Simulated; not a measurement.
input.yaml

```yaml
crystal:
  lattice:
    - [2.6697421564, 0.0, 0.0]
    - [0.0, 2.6697421564, 0.0]
    - [0.0, 0.0, 2.6697421564]
  atoms:
    - { symbol: Ag, position: [0.0, 0.0, 0.0] }
hamiltonian:
  xc: revpbe
  pseudopotentials:
    kind: paw
    paw:
      Ag: "pseudopotentials/Ag.paw"
basis:
  ecutwfc: 420
  fft_grid_basis: typed
kpoints:
  mp_grid: { grid: [18, 18, 18], shift: [0, 0, 0] }
magnetization:
  spin_polarized: false
scf:
  occupations: { method: fermi_dirac, width: 0.1 }
output:
  stress: true
```

Output

```
Engine: dft, aarch64-unknown-linux-gnu
Pseudopotentials: kind: paw
Pseudopotential: Ag, paw, valence charge 19, recommended cutoff 420 eV (normal) 
Functional definition: revPBE
  parameter kappa = 1.245
  parameter beta = 0.06672455060314922
  exchange = pbe_x(kappa = kappa, mu = beta*pi^2/3)
  correlation = pbe_c(beta = beta)
Crystal: 1 atoms, lattice volume = 19.029 Å³
Basis set: ecut = 420 eV, 365 PW (Γ)
Bands: 14, of which v1, the nominal top of the filled ones, is band 10 counted from 1 (9 counted from 0)
Symmetry: 48 space group operations
Space group: Pm-3m (ITA 221), of the structure as read, at distance tolerance 2.7e-5 Å
k-points: 220 of 5832
Non-local potential: Ag, projectors of the file, l = 0: 3, l = 1: 2, l = 2: 2, l = 3: 1
PAW form: soft (Blöchl's): semilocal exchange-correlation on the pseudo side does not see the compensation charge
PAW frozen core: Ag, regenerated for the run's functional, and the local potential with it (the file was generated under x = pbe(κ = 0.804, μ = 0.2195149727645171), c = pbe(β = 0.06672455060314922))
PAW one-centre angular grid: Ag, 590 points (default); XC on 64 Gauss nodes
Initial density: superposition of atomic densities (neutral atoms: chi_scale 0, normalization atom), corrected by the library's trained network
Initial wavefunctions: pseudopotential atomic-orbital guess
Functional: x = revpbe(κ = 1.245, μ = 0.2195149727645171), c = pbe(β = 0.06672455060314922)
SCF iter   1: F=—  HF=-7595.863161 eV  |F-HF|=—  |Δ(HF+E_count)|=         —  Δρ=3.24e-3  dr2=1.48e-3  ethr=1.77e-3  ⟨swp⟩=4.8  Hψ=15367  notcnv=0
SCF iter   2: F=—  HF=-7595.863104 eV  |F-HF|=—  |Δ(HF+E_count)|=   5.68e-5  Δρ=1.19e-3  dr2=1.23e-4  ethr=7.80e-6  ⟨swp⟩=2.3  Hψ=6012  notcnv=0
SCF iter   3: F=—  HF=-7595.863167 eV  |F-HF|=—  |Δ(HF+E_count)|=   6.24e-5  Δρ=4.12e-4  dr2=1.22e-5  ethr=6.49e-7  ⟨swp⟩=1.9  Hψ=3493  notcnv=0
SCF iter   4: F=—  HF=-7595.863177 eV  |F-HF|=—  |Δ(HF+E_count)|=   1.06e-5  Δρ=1.27e-5  dr2=2.61e-8  ethr=6.40e-8  ⟨swp⟩=2.3  Hψ=4198  notcnv=0
iter 5 did not close the SCF: its close was put off for the readings that it lacked (scf_convergence_deferred on its scf_iter line)
SCF iter   5: F=-7595.863177 eV  HF=-7595.863177 eV  |F-HF|=3.91e-10  |Δ(HF+E_count)|=   3.53e-8  Δρ=1.73e-6  dr2=2.33e-10  ethr=1.38e-10  ⟨swp⟩=2.0  Hψ=4458  notcnv=0
SCF iter   6: F=-7595.863177 eV  HF=-7595.863177 eV  |F-HF|=4.55e-12  |Δ(HF+E_count)|=  4.88e-10  Δρ=2.06e-7  dr2=8.47e-12  ethr=1.23e-12  ⟨swp⟩=1.0  Hψ=8524  notcnv=0
SCF 1 converged in 6 iterations: F = -7595.863177 eV  dr2 = 8.47e-12
SCF converged after 6 iterations
Free energy (F): -7595.863177 eV
Harris-Foulkes:  -7595.863177 eV  (|F-HF|=4.55e-12)
Internal energy: -7595.855408 eV  (E = F + TS)
E sigma→0 (E₀):  -7595.859293 eV
Entropy (-TS):   -0.007769 eV (-7.769 meV/atom)
Fermi energy:    15.050571 eV
--- Per-component energies (eV) ---
  E_band       = -274.908208
  E_kinetic    = 528.391521
  E_local      = -2460.482132  (includes V_loc(G=0)·N_el)
  E_nonlocal   = 79.382925
  E_hartree    = 1112.333265
  E_xc         = -185.123923
  E_vxc        = -234.926574  (∫ρ·V_xc dr)
  E_paw        = -3908.017909  (= ΣΔE_a)
  E_vpaw       = -411.940619  (= ΣTr[D̂ρ^β])
  E_aug_tail   = 0.000334  (compensation charges beyond the density's cutoff)
  E_ewald      = -2762.260029
  E_core_change = -0.079459  (= ΣΔE_core)
  E_smearing   = -0.007769  (= −TS)
  E_closure    = -0.000000  (closes the sum)
  Σ components = -7595.863177   (vs F -7595.863177, Δ=0.00e0)
--- Stress (GPa, compression-positive) ---
       10.343505       0.000000       0.000000
        0.000000      10.343505       0.000000
       -0.000000       0.000000      10.343505
  P = ⅓ Tr σ = 10.3435 GPa (103.435 kbar)
```

Time and hardware: the revPBE equation of state behind this needed 1.7 s of wall time on 2 threads (processor not recorded). The program was a development build.
